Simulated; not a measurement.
The calculation used DFT PBE, scalar-relativistic, plane waves, PAW. Each cell gets a short relaxation within its symmetry: 420 eV, a coarse mesh through Γ, smearing of 0.15 eV, at most 16 steps to 0.08 eV/Å and 0.8 GPa. No spin polarisation. Energies are free energies per atom, good to about 0.1 eV/atom between metallic cells, end volumes are rough, and groups of ends are read at 0.1 Å.

The elements of TaH4 can share one set of fixed sites in P6/mmm (No. 191) in more than one way. Two unrelaxed cells with guessed sizes:

First order: Ta on 1a; H on 3g and 1b.

Space group P6/mmm (No. 191). a = 3.231 Å, b = 3.231 Å, c = 6.030 Å, α = 90.00°, β = 90.00°, γ = 120.00°
```
atom  site  symmetry       x       y       z
  Ta    1a     6/mmm  0.0000  0.0000  0.0000
   H    3g       mmm  0.5000  0.0000  0.5000
   H    1b     6/mmm  0.0000  0.0000  0.5000
```

Second order: Ta on 1b; H on 3g and 1a.

Space group P6/mmm (No. 191). a = 3.627 Å, b = 3.627 Å, c = 4.766 Å, α = 90.00°, β = 90.00°, γ = 120.00°
| atom | site | symmetry | x | y | z |
| --- | --- | --- | --- | --- | --- |
| Ta | 1b | 6/mmm | 0.0000 | 0.0000 | 0.5000 |
| H | 3g | mmm | 0.5000 | 0.0000 | 0.5000 |
| H | 1a | 6/mmm | 0.0000 | 0.0000 | 0.0000 |

Question: Which choice of sites is favoured after relaxing, and by what margin per atom?

Answer: The second ends lower, by about 0.58 eV/atom. Both keep their space group. The first ends at 6.1 Å³/atom with a = 2.923 Å, c = 4.123 Å. Ta is surrounded by 2 H at 2.06 Å, 12 H at 2.53 Å and 6 Ta at 2.92 Å; H on a site of symmetry mmm has 6 H at 1.46 Å (long against covalent radii, as for large ions); around H on a site of symmetry 6/mmm lie 6 H at 1.46 Å and 2 Ta at 2.06 Å. The second ends at 8.9 Å³/atom with a = 3.765 Å, c = 3.615 Å. Around Ta lie 8 H at 1.81–1.88 Å; around H on a site of symmetry mmm lie 2 Ta at 1.88 Å and 4 H at 1.88 Å; around H on a site of symmetry 6/mmm lie 2 Ta at 1.81 Å. The lowest end of the whole screen lies 0.33 eV/atom under the better of the two.

Spin–orbit coupling, which can matter for Ta, is left out. With hydrogen, zero-point motion can shift such differences by 10 meV/atom or more. Both are trial structures, held by their symmetry.

Of two of the runs behind this (PBE cell relaxation; inputs of 5 atoms), the shorter took 3.3 s of wall time and the longer 5.6 s, on one thread of AMD EPYC 9R45 (Zen 5). Launch command: `dft run input.yaml --threads 1 --pin off --max-ram 2560MiB --backend cpu --events-out ev --progress --plain --runs-dir out`. The hosts were shared, and the program was a development build.
